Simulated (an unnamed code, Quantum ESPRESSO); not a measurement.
# H-SiC-H chair, 1 layer: response to a perpendicular field, part 2 of 6

How does H-SiC-H chair, 1 layer respond to a gate-like field without added charge?

Quantum ESPRESSO 7.5; plane-wave DFT, PBEsol, GBRV ultrasoft pseudopotentials; geometry and cross-check by the unnamed code with PAW datasets.

So far: The structure; Relaxation with the unnamed code.

## Step 3: SCF with pw.x: no field

The zero-field run is the reference. tefield and dipfield are on already, so that all runs share k-points and boundary.

Level of this step: plane-wave DFT, PBEsol, GBRV ultrasoft pseudopotentials (Quantum ESPRESSO 7.5).

Input file f0.in:

```
&control
  prefix = 'f0'
  outdir = './out'
  pseudo_dir = './pseudo'
  calculation = 'scf'
  tprnfor = .true.
  tefield = .true.
  dipfield = .true.
/
&system
  ibrav = 0
  nat = 4
  ntyp = 3
  ecutwfc = 40
  ecutrho = 200
  occupations = 'smearing'
  smearing = 'fd'
  degauss = 0.004
  edir = 3
  emaxpos = 0.97
  eopreg = 0.04
  eamp = 0.0
/
&electrons
  conv_thr = 1e-09
  mixing_beta = 0.4
  electron_maxstep = 120
  mixing_mode = 'plain'
/
ATOMIC_SPECIES
  H   1.0080  h_pbesol_v1.4.uspp.F.UPF
  C   12.0110  c_pbesol_v1.2.uspp.F.UPF
  Si  28.0850  si_pbesol_v1.uspp.F.UPF
CELL_PARAMETERS angstrom
  3.12304248705041 -0.00000000000000 0.00000000000000
  -1.56152124352521 2.70463413088379 -0.00000000000000
  0.00000000000000 -0.00000000000000 20.11333333330000
ATOMIC_POSITIONS crystal
  H   0.666666666667 0.333333333333 0.421473938277
  C   0.666666666667 0.333333333333 0.476513536004
  Si  0.333333333333 0.666666666667 0.505107215774
  H   0.333333333333 0.666666666667 0.579503917845
K_POINTS automatic
  12 12 1 0 0 0
```

The run is started by

```console
$ OMP_NUM_THREADS=1 mpirun -n 2 pw.x -nk 2 -in f0.in > f0.out
```

Output:

```text
Program PWSCF v.7.5 starts
[citation notice left out]

     Parallel version (MPI & OpenMP), running on       2 processor cores
     Number of MPI processes:                 2
     Threads/MPI process:                     1

     MPI processes distributed on     1 nodes
[...]
Current dimensions of program PWSCF are:
     Max number of different atomic species (ntypx) = 10
     Max number of k-points (npk) =  40000
     Max angular momentum in pseudopotentials (lmaxx) =  4
     Presently no symmetry can be used with electric field

     K-points division:     npool     =       2
     Subspace diagonalization in iterative solution of the eigenvalue problem:
     a serial algorithm will be used

     G-vector sticks info
     --------------------
     sticks:   dense  smooth     PW     G-vecs:    dense   smooth      PW
     Sum         475     379    127                54657    39135    7691

     Using Slab Decomposition

     bravais-lattice index     =            0
     lattice parameter (alat)  =       5.9017  a.u.
     unit-cell volume          =    1146.4815 (a.u.)^3
     number of atoms/cell      =            4
     number of atomic types    =            3
     number of electrons       =        10.00
     number of Kohn-Sham states=            9
     kinetic-energy cutoff     =      40.0000  Ry
     charge density cutoff     =     200.0000  Ry
     scf convergence threshold =      1.0E-09
     mixing beta               =       0.4000
     number of iterations used =            8  plain     mixing
     Exchange-correlation= SLA  PW   PSX  PSC
                           (   1   4  10   8   0   0   0)

     celldm(1)=   5.901695  celldm(2)=   0.000000  celldm(3)=   0.000000
     celldm(4)=   0.000000  celldm(5)=   0.000000  celldm(6)=   0.000000

     crystal axes: (cart. coord. in units of alat)
               a(1) = (   1.000000  -0.000000   0.000000 )
               a(2) = (  -0.500000   0.866025  -0.000000 )
               a(3) = (   0.000000  -0.000000   6.440301 )

     reciprocal axes: (cart. coord. in units 2 pi/alat)
               b(1) = (  1.000000  0.577350  0.000000 )
               b(2) = (  0.000000  1.154701  0.000000 )
               b(3) = (  0.000000  0.000000  0.155272 )

     PseudoPot. # 1 for H  read from file:
     ./pseudo/h_pbesol_v1.4.uspp.F.UPF
     Pseudo is Ultrasoft, Zval =  1.0
     Generated by new atomic code, or converted to UPF format
     Using radial grid of  615 points,  2 beta functions with:
                l(1) =   0
                l(2) =   0
     Q(r) pseudized with  8 coefficients,  rinner =    0.700

     PseudoPot. # 2 for C  read from file:
     ./pseudo/c_pbesol_v1.2.uspp.F.UPF
     Pseudo is Ultrasoft + core correction, Zval =  4.0
     Generated by new atomic code, or converted to UPF format
     Using radial grid of  721 points,  4 beta functions with:
                l(1) =   0
                l(2) =   0
                l(3) =   1
                l(4) =   1
     Q(r) pseudized with  8 coefficients,  rinner =    1.100   1.100   1.100

     PseudoPot. # 3 for Si read from file:
     ./pseudo/si_pbesol_v1.uspp.F.UPF
     Pseudo is Ultrasoft + core correction, Zval =  4.0
     Generated by new atomic code, or converted to UPF format
     Using radial grid of  899 points,  6 beta functions with:
                l(1) =   0
                l(2) =   0
                l(3) =   1
                l(4) =   1
                l(5) =   2
                l(6) =   2
     Q(r) pseudized with  8 coefficients,  rinner =    0.900   0.900   0.900
                                                       0.900   0.900

     atomic species   valence    mass     pseudopotential
     H                 1.00     1.00800     H ( 1.00)
     C                 4.00    12.01100     C ( 1.00)
     Si                4.00    28.08500     Si( 1.00)

     No symmetry found

   Cartesian axes

     site n.     atom                  positions (alat units)
         1        H      tau(   1) = (   0.5000000   0.2886751   2.7144190  )
         2        C      tau(   2) = (   0.5000000   0.2886751   3.0688906  )
         3        Si     tau(   3) = (  -0.0000000   0.5773503   3.2530425  )
         4        H      tau(   4) = (  -0.0000000   0.5773503   3.7321796  )

     number of k points=    74  Fermi-Dirac smearing, width (Ry)=  0.0040
                       cart. coord. in units 2pi/alat
        k(    1) = (   0.0000000   0.0000000   0.0000000), wk =   0.0138889
        k(    2) = (   0.0000000   0.0962250   0.0000000), wk =   0.0277778
        k(    3) = (   0.0000000   0.1924501   0.0000000), wk =   0.0277778
        k(    4) = (   0.0000000   0.2886751   0.0000000), wk =   0.0277778
        k(    5) = (   0.0000000   0.3849002   0.0000000), wk =   0.0277778
        k(    6) = (   0.0000000   0.4811252   0.0000000), wk =   0.0277778
        k(    7) = (   0.0000000  -0.5773503   0.0000000), wk =   0.0138889
        k(    8) = (   0.0833333   0.0481125   0.0000000), wk =   0.0277778
        k(    9) = (   0.0833333   0.1443376   0.0000000), wk =   0.0277778
        k(   10) = (   0.0833333   0.2405626   0.0000000), wk =   0.0277778
[...]
k(   74) = (  -0.5000000  -0.8660254   0.0000000), wk =   0.0138889

     Dense  grid:    54657 G-vectors     FFT dimensions: (  27,  27, 180)

     Smooth grid:    39135 G-vectors     FFT dimensions: (  24,  24, 160)

     Initial potential from superposition of free atoms

     starting charge       9.9993, renormalised to      10.0000

     negative rho (up, down):  4.933E-04 0.000E+00

     Adding external electric field

     Computed dipole along edir(3) :
        Dipole                0.0003 Ry au,          0.0007 Debye
        Dipole field          0.0000 Ry au,

        Potential amp.       -0.0002 Ry
        Total length         36.4883 bohr

     Starting wfcs are   10 randomized atomic wfcs

     Self-consistent Calculation

     iteration #  1     ecut=    40.00 Ry     beta= 0.40
     Davidson diagonalization with overlap
     ethr =  1.00E-02,  avg # of iterations =  4.1

     negative rho (up, down):  4.482E-04 0.000E+00

     Adding external electric field

     Computed dipole along edir(3) :
        Dipole               -0.0748 Ry au,         -0.1902 Debye
        Dipole field         -0.0008 Ry au,

        Potential amp.        0.0599 Ry
        Total length         36.4883 bohr

     total energy              =     -23.28629685 Ry
     estimated scf accuracy    <       0.59642594 Ry

     iteration #  2     ecut=    40.00 Ry     beta= 0.40
[...]
negative rho (up, down):  4.937E-04 0.000E+00

[...]
Dipole               -0.1812 Ry au,         -0.4606 Debye
[...]
total energy              =     -23.36863289 Ry
     estimated scf accuracy    <       0.04394867 Ry

     iteration #  3     ecut=    40.00 Ry     beta= 0.40
[...]
negative rho (up, down):  5.434E-04 0.000E+00

[...]
Dipole               -0.1066 Ry au,         -0.2710 Debye
[...]
total energy              =     -23.36852139 Ry
     estimated scf accuracy    <       0.01187071 Ry

     iteration #  4     ecut=    40.00 Ry     beta= 0.40
[...]
negative rho (up, down):  5.828E-04 0.000E+00

[...]
Dipole               -0.1479 Ry au,         -0.3758 Debye
[...]
total energy              =     -23.36906920 Ry
     estimated scf accuracy    <       0.00282164 Ry

     iteration #  5     ecut=    40.00 Ry     beta= 0.40
[...]
negative rho (up, down):  5.981E-04 0.000E+00

[...]
Dipole               -0.1555 Ry au,         -0.3954 Debye
[...]
total energy              =     -23.36941075 Ry
     estimated scf accuracy    <       0.00007430 Ry

     iteration #  6     ecut=    40.00 Ry     beta= 0.40
[...]
c_bands:  1 eigenvalues not converged
     c_bands:  1 eigenvalues not converged
     c_bands:  1 eigenvalues not converged
[...]
negative rho (up, down):  6.049E-04 0.000E+00

[...]
Dipole               -0.1520 Ry au,         -0.3864 Debye
[...]
total energy              =     -23.36945882 Ry
     estimated scf accuracy    <       0.00001659 Ry

     iteration #  7     ecut=    40.00 Ry     beta= 0.40
[...]
negative rho (up, down):  6.094E-04 0.000E+00

[...]
Dipole               -0.1530 Ry au,         -0.3888 Debye
[...]
total energy              =     -23.36946260 Ry
     estimated scf accuracy    <       0.00000074 Ry

     iteration #  8     ecut=    40.00 Ry     beta= 0.40
[...]
negative rho (up, down):  6.121E-04 0.000E+00

[...]
Dipole               -0.1530 Ry au,         -0.3890 Debye
[...]
total energy              =     -23.36946272 Ry
     estimated scf accuracy    <       0.00000004 Ry

     iteration #  9     ecut=    40.00 Ry     beta= 0.40
[...]
negative rho (up, down):  6.138E-04 0.000E+00

[...]
Dipole               -0.1529 Ry au,         -0.3888 Debye
[...]
total energy              =     -23.36946273 Ry
     estimated scf accuracy    <          9.0E-09 Ry

     iteration # 10     ecut=    40.00 Ry     beta= 0.40
[...]
negative rho (up, down):  6.164E-04 0.000E+00

[...]
Dipole               -0.1530 Ry au,         -0.3888 Debye
[...]
End of self-consistent calculation

          k = 0.0000 0.0000 0.0000 (  4871 PWs)   bands (ev):

   -16.7767 -10.4222  -5.7022  -3.4150  -3.4150   0.3756   1.2867   2.2206
     2.2938

          k = 0.0000 0.0962 0.0000 (  4851 PWs)   bands (ev):

   -16.6703 -10.3434  -5.6692  -3.9757  -3.5617   0.5050   1.4264   2.3461
     2.6324

          k = 0.0000 0.1925 0.0000 (  4862 PWs)   bands (ev):

   -16.3565 -10.1252  -5.6499  -5.1593  -3.9217   0.8706   1.8316   2.4806
     2.7627

          k = 0.0000 0.2887 0.0000 (  4870 PWs)   bands (ev):

   -15.8552  -9.8466  -6.6784  -5.4190  -4.3427   1.3126   1.9612   2.5546
     3.0732

          k = 0.0000 0.3849 0.0000 (  4890 PWs)   bands (ev):

   -15.2164  -9.7783  -7.6871  -5.4195  -4.7068   1.0393   2.3151   3.2495
     3.5759

          k = 0.0000 0.4811 0.0000 (  4888 PWs)   bands (ev):

   -14.5735 -10.2585  -7.9046  -5.5163  -4.9466   0.6840   2.5930   3.6191
     4.2520

[...]
the Fermi energy is    -0.8804 ev

!    total energy              =     -23.36946273 Ry
     estimated scf accuracy    <          1.9E-10 Ry
     smearing contrib. (-TS)   =      -0.00000000 Ry
     internal energy E=F+TS    =     -23.36946273 Ry

     The total energy is F=E-TS. E is the sum of the following terms:
     one-electron contribution =    -187.37826088 Ry
     hartree contribution      =      95.41786741 Ry
     xc contribution           =      -9.31219978 Ry
     ewald contribution        =      77.90287402 Ry
     electric field correction =       0.00025650 Ry

     convergence has been achieved in  10 iterations

     negative rho (up, down):  6.164E-04 0.000E+00

     Forces acting on atoms (cartesian axes, Ry/au):

     atom    1 type  1   force =     0.00000003   -0.00000001   -0.00824774
     atom    2 type  2   force =    -0.00000012    0.00000006    0.01073273
     atom    3 type  3   force =     0.00000005   -0.00000005   -0.00606920
     atom    4 type  1   force =     0.00000004   -0.00000001    0.00358421

     Total force =     0.015261     Total SCF correction =     0.000026

[...]
=------------------------------------------------------------------------------=
   JOB DONE.
=------------------------------------------------------------------------------=
[key lines of the parts left out:]
Dipole field         -0.0017 Ry au,
```

Hardware: 2 MPI ranks of Arm Neoverse N1, shared host.

Numbers from this step:

- free energy: -317.9577 eV
- Fermi energy: -0.8804 eV
- dipole along the normal: -0.08095 e·Å
- valence top, on the run's zero: -3.415 eV
- conduction bottom, on the run's zero: 0.3756 eV
- gap by band count: 3.791 eV

The run needed 10 iterations to bring the estimated error under 1e-09 Ry; the largest force on any atom, held or free, is 0.28 eV/Å.

## Step 4: Potential by pp.x

The vacuum level is read from the electrostatic potential (plot_num = 11), averaged over planes.

Input file f0.pot.in:

```
&inputpp
  prefix = 'f0'
  outdir = './out'
  filplot = 'f0.pot.dat'
  plot_num = 11
/
```

The run is started by

```console
$ OMP_NUM_THREADS=1 mpirun -n 2 pp.x -in f0.pot.in > f0.pot.out
```

Hardware: 2 MPI ranks.

This step gave:

- slope of the potential above: 9.86e-6 eV/Å
- upper vacuum line continued to the top atoms, over the valence top: 6.247 eV
- slope of the potential below: -5.32e-6 eV/Å
- lower vacuum line continued to the bottom atoms, over the valence top: 4.513 eV
- vacuum level at the upper face over the valence top of the mesh: 6.247 eV
- vacuum level at the lower face over the valence top of the mesh: 4.513 eV

The vacuum is flat to 0.1 meV/Å, so its level is well defined. Inside the slab the curve depends on the local part of the pseudopotentials; only the vacuum level has a meaning of its own.

(Part 2 of 6 ends here.)

[Logs are printed without paths, hosts, clocks, repeated set-up lines and the standing remarks that a program may print on its own settings, such as how far it seeks lower states.]

[Hosts, paths, dates, database ids (printed as entryN), source tags and the programs' standing remarks are cut or masked in the printed files.]

[Maps of the electrostatic potential energy from the unnamed code leave out the sawtooth potential of an applied field or a dipole correction, so their vacuum need not be flat; planar profiles and work functions include it.]
